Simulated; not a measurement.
Computed with DFT PBE, scalar-relativistic, plane waves, PAW. All cells share a 420 eV cutoff and Γ-centred k meshes spaced at most about 0.3 Å⁻¹ (2π included). No spin polarisation.

All energies are static (0 K, no zero-point motion).

Two forms of SnPb5S6 were relaxed alike.

A.

```xyz
12
Lattice="4.2306 0.0000 0.0000 -2.1153 3.6638 0.0000 0.0000 0.0000 20.7313" Properties=species:S:1:pos:R:3 pbc="T T T"
Sn    0.0000    0.0000    0.0000
Pb    0.0000    2.4426   17.3344
Pb    2.1153    1.2213   13.8497
Pb    0.0000    0.0000   10.3656
Pb    0.0000    2.4426    6.8816
Pb    2.1153    1.2213    3.3969
S     2.1153    1.2213   19.0886
S     0.0000    0.0000   15.5935
S     0.0000    2.4426   12.1079
S     2.1153    1.2213    8.6234
S     0.0000    0.0000    5.1378
S     0.0000    2.4426    1.6427
```

B.

```xyz
12
Lattice="4.2325 0.0000 0.0000 0.0000 4.2325 0.0000 0.0000 0.0000 17.9545" Properties=species:S:1:pos:R:3 pbc="T T T"
Sn    0.0000    0.0000    8.9772
Pb    0.0000    0.0000    3.0090
Pb    2.1162    2.1162    6.0145
Pb    2.1162    2.1162   11.9399
Pb    0.0000    0.0000   14.9454
Pb    2.1162    2.1162    0.0000
S     0.0000    0.0000    0.0000
S     2.1162    2.1162    3.0011
S     0.0000    0.0000    6.0475
S     2.1162    2.1162    8.9772
S     0.0000    0.0000   11.9070
S     2.1162    2.1162   14.9534
```

Problem. Which placement of the atoms is lower in energy, and by how much?

Solution. They are level within the accuracy (under 1 meV/atom apart). The two share one framework of sites and differ in which element sits where. A has Sn and Pb ordered on rock salt sites, space group P-3m1 (No. 164), 26.8 Å³/atom and a gap of 0.30 eV on its mesh; B has Sn and Pb ordered on rock salt sites, space group P4/mmm (No. 123), 26.8 Å³/atom and a gap of 0.12 eV. Counting S atoms around Pb and Sn (those within 1.25 times the shortest such distance or 1.15 times the sum of covalent radii, 1.27 where that leaves under three; the shortest distance is added where it exceeds 1.18 times the sum of covalent radii), A and B both have Sn 6 from 2.9 Å, Pb 6 from 3.0 Å. Both come from invented guesses. Shaken at random and relaxed again, A came back.

Spin–orbit coupling, which can matter for Pb, is left out. Kohn–Sham gaps at this level usually fall short of measured ones. The missing spin–orbit coupling can work the other way here. Cells without such a test can be saddle points.
